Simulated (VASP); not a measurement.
# BAs in VASP: how settings move the PBEsol single point

Aim: see what changed inputs do to the PBEsol single point of BAs built on the rocksalt prototype, strained and with displaced atoms. This is a trial cell built on a prototype, not taken from a measured structure, and it needn't be the compound's ground state.

Program: VASP 6.6.1. PAW datasets, plane waves. All values are calculated for a non-magnetic cell, which may be hypothetical.

## Step 1: The cell

The symmetry is P1 (No. 1, triclinic); conventional cell a = 3.163 Å, b = 3.200 Å, c = 3.204 Å, α = 119.3°, β = 91.9°, γ = 117.5°, 11.83 Å³ an atom. B has 6 As at 2.15–2.36 Å; As has 6 B at 2.15–2.36 Å.

The structure in full:

```xyz
2
Lattice="-0.0011 2.3590 2.3098 2.1997 0.0359 2.2728 2.2276 2.3498 0.0081" Properties=species:S:1:pos:R:3 pbc="T T T"
B     4.3767    2.3868    2.2607
As    2.2305    2.3655    2.3437
```

## Step 2: Baseline

INCAR

```
ENCUT = 520.000000
SIGMA = 0.020000
EDIFF = 1.00e-07
GGA = PS
PREC = Accurate
IBRION = -1
ISIF = 2
ISMEAR = -1
NBANDS = 11
NELM = 120
NSW = 0
LASPH = .TRUE.
LCHARG = .TRUE.
LELF = .TRUE.
LWAVE = .FALSE.
LREAL = .FALSE.
```

KPOINTS

```
KPOINTS created by Atomic Simulation Environment
0
Gamma
8 8 8
0 0 0
```

POSCAR

```
B  As
 1.0000000000000000
    -0.0011000000000000    2.3590000000000000    2.3098000000000001
     2.1997000000000000    0.0359000000000000    2.2728000000000002
     2.2275999999999998    2.3498000000000001    0.0081000000000000
 B   As
   1   1
Cartesian
  4.3767347000000001  2.3868268499999998  2.2606614400000002
  2.2304633199999997  2.3654582200000003  2.3436519400000000
```

Potentials: the recommended PBE PAW datasets, 8 valence electrons.

On the command line:

```sh
$ mpirun -np 1 vasp_std
```

The closing lines of the self-consistent loop in OSZICAR:

```text
DAV:  11    -0.104995375108E+02    0.18218E-06   -0.32394E-06  6491   0.938E-03    0.346E-03
DAV:  12    -0.104995373313E+02    0.17945E-06   -0.29077E-07  5538   0.274E-03    0.287E-04
DAV:  13    -0.104995373495E+02   -0.18159E-07   -0.10683E-08  3133   0.670E-04
   1 F= -.10499537E+02 E0= -.10498870E+02  d E =-.133485E-02
```

It took 47 s on 1 MPI rank of Intel Xeon Platinum 8488C, shared host; peak memory 0.2 GiB.

Values of the reference: energy (σ→0) -10.4989 eV, pressure 2.81 GPa, gap on the mesh -5.30 eV.

## Step 3: Variant 1

INCAR

```
ENCUT = 520.000000
SIGMA = 0.020000
EDIFF = 1.00e-07
PREC = Accurate
IBRION = -1
ISIF = 2
ISMEAR = -1
NBANDS = 11
NSW = 0
LASPH = .TRUE.
LCHARG = .FALSE.
LWAVE = .FALSE.
LREAL = .FALSE.
ISYM = 0
METAGGA = TPSS
IMIX = 1
AMIX = 0.4
NELM = 81
```

KPOINTS

```
KPOINTS created by Atomic Simulation Environment
0
Gamma
4 4 4
0 0 0
```

POSCAR is that of step 2.

On the command line:

```sh
$ mpirun -np 1 vasp_std
```

Printed to the terminal (iteration lines stand in OSZICAR):

```text
POSCAR found type information on POSCAR B As
 POSCAR found :  2 types and       2 ions
 -----------------------------------------------------------------------------
|                                                                             |
|                                                                             |
|     You enforced a specific xc type in the INCAR file but a different       |
|     I HOPE YOU KNOW WHAT YOU ARE DOING!                                     |
|                                                                             |
 -----------------------------------------------------------------------------

 LDA part: xc-table for (None), standard interpolation
 POSCAR, INCAR and KPOINTS ok, starting setup
 FFT: planning ... GRIDC
 FFT: planning ... GRID_SOFT
 FFT: planning ... GRID
 WAVECAR not read
 entering main loop
```

OSZICAR:

```text
N       E                     dE             d eps       ncg     rms          rms(c)
DAV:   1     0.160625884833E+02    0.16063E+02   -0.42394E+03   792   0.742E+02
DAV:   2    -0.117034588739E+02   -0.27766E+02   -0.26474E+02  1218   0.147E+02
DAV:   3    -0.126669734350E+02   -0.96351E+00   -0.94533E+00  1057   0.245E+01
DAV:   4    -0.126735054814E+02   -0.65320E-02   -0.64952E-02  1048   0.244E+00
DAV:   5    -0.126735278122E+02   -0.22331E-04   -0.22330E-04  1040   0.131E-01    0.394E+00
DAV:   6    -0.185084586225E+02   -0.58349E+01   -0.11657E+01   792   0.399E+01    0.248E+00
DAV:   7    -0.184894612188E+02    0.18997E-01   -0.22455E-01   995   0.288E+00    0.104E+00
DAV:   8    -0.184887925678E+02    0.66865E-03   -0.10959E-02   876   0.620E-01    0.625E-01
DAV:   9    -0.184891527204E+02   -0.36015E-03   -0.97418E-04   948   0.187E-01    0.384E-01
DAV:  10    -0.184894527174E+02   -0.30000E-03   -0.21188E-04   867   0.106E-01    0.239E-01
DAV:  11    -0.184896194798E+02   -0.16676E-03   -0.69328E-05   891   0.689E-02    0.149E-01
DAV:  12    -0.184897032808E+02   -0.83801E-04   -0.26269E-05   849   0.444E-02    0.933E-02
DAV:  13    -0.184897436964E+02   -0.40416E-04   -0.10442E-05   867   0.288E-02    0.585E-02
DAV:  14    -0.184897628585E+02   -0.19162E-04   -0.42528E-06   864   0.188E-02    0.367E-02
DAV:  15    -0.184897719161E+02   -0.90576E-05   -0.17622E-06   846   0.123E-02    0.231E-02
DAV:  16    -0.184897762265E+02   -0.43104E-05   -0.73911E-07   861   0.806E-03    0.145E-02
DAV:  17    -0.184897783087E+02   -0.20822E-05   -0.31271E-07   876   0.529E-03    0.914E-03
DAV:  18    -0.184897793345E+02   -0.10258E-05   -0.13295E-07   774   0.348E-03    0.577E-03
DAV:  19    -0.184897798522E+02   -0.51765E-06   -0.56801E-08   465   0.230E-03    0.364E-03
DAV:  20    -0.184897801215E+02   -0.26928E-06   -0.25387E-08   459   0.157E-03    0.231E-03
DAV:  21    -0.184897802647E+02   -0.14329E-06   -0.10479E-08   459   0.101E-03    0.146E-03
DAV:  22    -0.184897803443E+02   -0.79538E-07   -0.45133E-09   459   0.666E-04
   1 F= -.18489780E+02 E0= -.18487912E+02  d E =-.373581E-02
```

OUTCAR, selected sections:

```text
k-points           NKPTS =     36   k-points in BZ     NKDIM =     36   number of bands    NBANDS=     11

   NELECT =       8.0000    total number of electrons

   dimension x,y,z NGX =    28 NGY =   24 NGZ =   24
   dimension x,y,z NGXF=    56 NGYF=   48 NGZF=   48

  energy-cutoff  :      520.00
  volume of cell :       23.66
      direct lattice vectors                 reciprocal lattice vectors
    -0.001100000  2.359000000  2.309800000    -0.225697183  0.213218562  0.215070199
     2.199700000  0.035900000  2.272800000     0.228576353 -0.217455304  0.222196076
     2.227600000  2.349800000  0.008100000     0.223088673  0.214837032 -0.219306936

 k-points in reciprocal lattice and weights: KPOINTS created by Atomic Simulation Env
   0.00000000  0.00000000  0.00000000       0.016
   0.25000000  0.00000000 -0.00000000       0.031
   0.50000000  0.00000000 -0.00000000       0.016
   0.00000000  0.25000000  0.00000000       0.031
   0.25000000  0.25000000 -0.00000000       0.031
   0.50000000  0.25000000  0.00000000       0.031
  -0.25000000  0.25000000 -0.00000000       0.031
   0.00000000  0.50000000  0.00000000       0.016
[... 28 more k-points ...]

 E-fermi :   7.6724

 k-point     1 :       0.0000    0.0000    0.0000
  band No.  band energies     occupation
      1      -8.7509      2.00000
      2       7.1144      2.00000
      3       7.7719      0.01371
      4       8.3599      0.00000
      5      11.6873      0.00000
      6      14.3720      0.00000
      7      15.3304      0.00000
      8      16.3778      0.00000
      9      16.6325      0.00000
     10      17.2052      0.00000
     11      17.5968      0.00000

 k-point     2 :       0.2500    0.0000   -0.0000
  band No.  band energies     occupation
      1      -7.5412      2.00000
      2       2.3645      2.00000
      3       7.6551      1.40741
      4       8.0414      0.00000
      5      11.6087      0.00000
      6      12.1886      0.00000
      7      13.0846      0.00000
      8      14.6946      0.00000
      9      17.9559      0.00000
     10      19.0286      0.00000
     11      19.6532      0.00000

 k-point     3 :       0.5000    0.0000   -0.0000
  band No.  band energies     occupation
      1      -4.8627      2.00000
      2      -2.4524      2.00000
      3       8.4823      0.00000
      4       8.4960      0.00000
      5       9.4748      0.00000
      6       9.6696      0.00000
      7      12.3602      0.00000
      8      13.5468      0.00000
      9      21.5879      0.00000
     10      24.3262      0.00000
     11      25.1181      0.00000

 k-point     4 :       0.0000    0.2500    0.0000
  band No.  band energies     occupation
      1      -7.4843      2.00000
      2       2.7804      2.00000
      3       7.4454      1.99998
      4       7.6958      0.47393
      5      11.3929      0.00000
      6      12.2101      0.00000
      7      12.5235      0.00000
      8      14.4293      0.00000
      9      18.1546      0.00000
     10      19.1831      0.00000
     11      19.2779      0.00000

[... the tables of k-points 5 to 36 left out ...]

  Total       -0.1359862      3.3699807      0.1470499      0.4286002     -0.1912380     -1.0174680
  in kB       -9.2079549    228.1895001      9.9571051     29.0215499    -12.9491819    -68.8952096
  external PRESSURE =      76.3128834 kB  Pullay stress =       0.0000000 kB

 POSITION                                       TOTAL-FORCE (eV/Angst)
 -----------------------------------------------------------------------------------
      4.37673      2.38683      2.26066         0.306677      0.025698      0.110549
      2.23046      2.36546      2.34365        -0.306677     -0.025698     -0.110549
 -----------------------------------------------------------------------------------
    total drift:                               -0.000033     -0.000013     -0.000026

  FREE ENERGIE OF THE ION-ELECTRON SYSTEM (eV)
  ---------------------------------------------------
  free  energy   TOTEN  =       -18.4897803443 eV

  energy  without entropy=      -18.4860445385  energy(sigma->0) =      -18.48791244
```

It took 63 s on 1 MPI rank of Intel Xeon Platinum 8488C, shared host; peak memory 0.15 GiB.

Changed: ISYM = 0, METAGGA = TPSS, IMIX = 1, AMIX = 0.4, NELM = 81, mesh 4×4×4. VASP runs to the end. Its total energy is on another scale than the reference's; the pressure goes from 2.8 to 7.6 GPa, the gap on the mesh goes from -5.30 to -4.87 eV. The functional is now TPSS, on datasets made with PBE. These settings are too coarse to quote the result as the crystal's.

## Step 4: Variant 2

INCAR

```
ENCUT = 520.000000
SIGMA = 0.020000
GGA = PS
PREC = Accurate
IBRION = -1
ISIF = 2
ISMEAR = -1
NBANDS = 11
NSW = 0
LASPH = .TRUE.
LCHARG = .FALSE.
LWAVE = .FALSE.
LREAL = .FALSE.
EDIFF = 1e-08
NELM = 86
```

KPOINTS is that of step 2.

POSCAR is that of step 2.

On the command line:

```sh
$ mpirun -np 1 vasp_std
```

Standard output, without the iteration lines:

```text
POSCAR found type information on POSCAR B As
 POSCAR found :  2 types and       2 ions
 -----------------------------------------------------------------------------
|                                                                             |
|                                                                             |
|     You enforced a specific xc type in the INCAR file but a different       |
|     I HOPE YOU KNOW WHAT YOU ARE DOING!                                     |
|                                                                             |
 -----------------------------------------------------------------------------

 LDA part: xc-table for (Slater+PW92), standard interpolation
 POSCAR, INCAR and KPOINTS ok, starting setup
 FFT: planning ... GRIDC
 FFT: planning ... GRID_SOFT
 FFT: planning ... GRID
 WAVECAR not read
 entering main loop
```

OSZICAR:

```text
N       E                     dE             d eps       ncg     rms          rms(c)
DAV:   1     0.109338801385E+02    0.10934E+02   -0.38923E+03  5720   0.654E+02
DAV:   2    -0.101231436838E+02   -0.21057E+02   -0.20349E+02  7654   0.103E+02
DAV:   3    -0.107259644017E+02   -0.60282E+00   -0.59852E+00  6955   0.155E+01
DAV:   4    -0.107272291602E+02   -0.12648E-02   -0.12646E-02  6389   0.768E-01
DAV:   5    -0.107272299622E+02   -0.80200E-06   -0.80156E-06  6692   0.221E-02    0.399E+00
DAV:   6    -0.105123908012E+02    0.21484E+00   -0.72789E-01  5925   0.311E+00    0.203E+00
DAV:   7    -0.105016420507E+02    0.10749E-01   -0.62312E-02  6801   0.128E+00    0.918E-01
DAV:   8    -0.104995703070E+02    0.20717E-02   -0.30627E-03  6107   0.341E-01    0.595E-02
DAV:   9    -0.104995381632E+02    0.32144E-04   -0.31704E-04  6379   0.854E-02    0.277E-02
DAV:  10    -0.104995376930E+02    0.47028E-06   -0.24049E-05  6428   0.291E-02    0.950E-03
DAV:  11    -0.104995375108E+02    0.18218E-06   -0.32394E-06  6491   0.938E-03    0.346E-03
DAV:  12    -0.104995373312E+02    0.17954E-06   -0.29148E-07  6382   0.274E-03    0.287E-04
DAV:  13    -0.104995373500E+02   -0.18719E-07   -0.10300E-08  3760   0.650E-04    0.177E-04
DAV:  14    -0.104995373443E+02    0.56621E-08   -0.52639E-10  3130   0.175E-04
   1 F= -.10499537E+02 E0= -.10498870E+02  d E =-.133483E-02
```

Parts of OUTCAR:

```text
k-points           NKPTS =    260   k-points in BZ     NKDIM =    260   number of bands    NBANDS=     11

   NELECT =       8.0000    total number of electrons

   dimension x,y,z NGX =    28 NGY =   24 NGZ =   24
   dimension x,y,z NGXF=    56 NGYF=   48 NGZF=   48

  energy-cutoff  :      520.00
  volume of cell :       23.66
      direct lattice vectors                 reciprocal lattice vectors
    -0.001100000  2.359000000  2.309800000    -0.225697183  0.213218562  0.215070199
     2.199700000  0.035900000  2.272800000     0.228576353 -0.217455304  0.222196076
     2.227600000  2.349800000  0.008100000     0.223088673  0.214837032 -0.219306936

 k-points in reciprocal lattice and weights: KPOINTS created by Atomic Simulation Env
   0.00000000  0.00000000  0.00000000       0.002
   0.12500000  0.00000000 -0.00000000       0.004
   0.25000000  0.00000000 -0.00000000       0.004
   0.37500000  0.00000000 -0.00000000       0.004
   0.50000000  0.00000000 -0.00000000       0.002
   0.00000000  0.12500000  0.00000000       0.004
   0.12500000  0.12500000 -0.00000000       0.004
   0.25000000  0.12500000  0.00000000       0.004
[... 252 more k-points ...]

 E-fermi :   7.6141

 k-point     1 :       0.0000    0.0000    0.0000
  band No.  band energies     occupation
      1      -8.6816      2.00000
      2       6.9937      2.00000
      3       7.6546      0.23361
      4       8.2422      0.00000
      5      11.6120      0.00000
      6      14.2249      0.00000
      7      15.1369      0.00000
      8      16.1628      0.00000
      9      16.4340      0.00000
     10      17.0100      0.00000
     11      17.3690      0.00000

 k-point     2 :       0.1250    0.0000   -0.0000
  band No.  band energies     occupation
      1      -8.3796      2.00000
      2       5.4722      2.00000
      3       7.4040      1.99995
      4       8.0427      0.00000
      5      12.2731      0.00000
      6      13.2895      0.00000
      7      14.4242      0.00000
      8      15.6597      0.00000
      9      16.5508      0.00000
     10      17.0766      0.00000
     11      17.6133      0.00000

 k-point     3 :       0.2500    0.0000   -0.0000
  band No.  band energies     occupation
      1      -7.4850      2.00000
      2       2.3366      2.00000
      3       7.5292      1.97176
      4       7.9184      0.00000
      5      11.4625      0.00000
      6      12.0391      0.00000
      7      12.9354      0.00000
      8      14.5612      0.00000
      9      17.8606      0.00000
     10      18.8100      0.00000
     11      19.4388      0.00000

 k-point     4 :       0.3750    0.0000   -0.0000
  band No.  band energies     occupation
      1      -6.0676      2.00000
      2      -0.6481      2.00000
      3       7.8953      0.00000
      4       8.1137      0.00000
      5       9.9413      0.00000
      6      10.5767      0.00000
      7      12.3372      0.00000
      8      13.7945      0.00000
      9      19.9717      0.00000
     10      21.5134      0.00000
     11      22.2192      0.00000

[... the tables of k-points 5 to 260 left out ...]

  Total        0.7183555      0.2757608      0.2500729      0.0258685     -0.1164151      0.1477454
  in kB       48.6415768     18.6724257     16.9330373      1.7516171     -7.8827456     10.0041979
  external PRESSURE =      28.0823466 kB  Pullay stress =       0.0000000 kB

 POSITION                                       TOTAL-FORCE (eV/Angst)
 -----------------------------------------------------------------------------------
      4.37673      2.38683      2.26066         0.218740      0.048362     -0.033125
      2.23046      2.36546      2.34365        -0.218740     -0.048362      0.033125
 -----------------------------------------------------------------------------------
    total drift:                               -0.000026     -0.000009     -0.000012

  FREE ENERGIE OF THE ION-ELECTRON SYSTEM (eV)
  ---------------------------------------------------
  free  energy   TOTEN  =       -10.4995373443 eV

  energy  without entropy=      -10.4982025115  energy(sigma->0) =      -10.49886993
```

It took 52 s on 1 MPI rank of Intel Xeon Platinum 8488C, shared host; peak memory 0.2 GiB.

Changed: EDIFF = 1e-08, NELM = 86. The run ends normally. Against the reference the energy moves by less than 0.1 meV/atom.

## Step 5: Side by side

| run | changed | ending | energy change (meV/atom) | pressure (GPa) | gap on the mesh (eV; negative: overlap) | electronic steps | time | usable |
| --- | --- | --- | --- | --- | --- | --- | --- | --- |
| ref. | – | converged | 0 | 2.8 | -5.30 | 13 | 47 s | yes |
| 1 | ISYM = 0, METAGGA = TPSS, IMIX = 1, AMIX = 0.4, NELM = 81, mesh 4×4×4 | converged | – | 7.6 | -4.87 | 22 | 63 s | no |
| 2 | EDIFF = 1e-08, NELM = 86 | converged | 0.0 | 2.8 | -5.30 | 14 | 52 s | yes |

Of 2 altered inputs, 1 ended normally on a faulty or unsound input, 1 gave usable results.
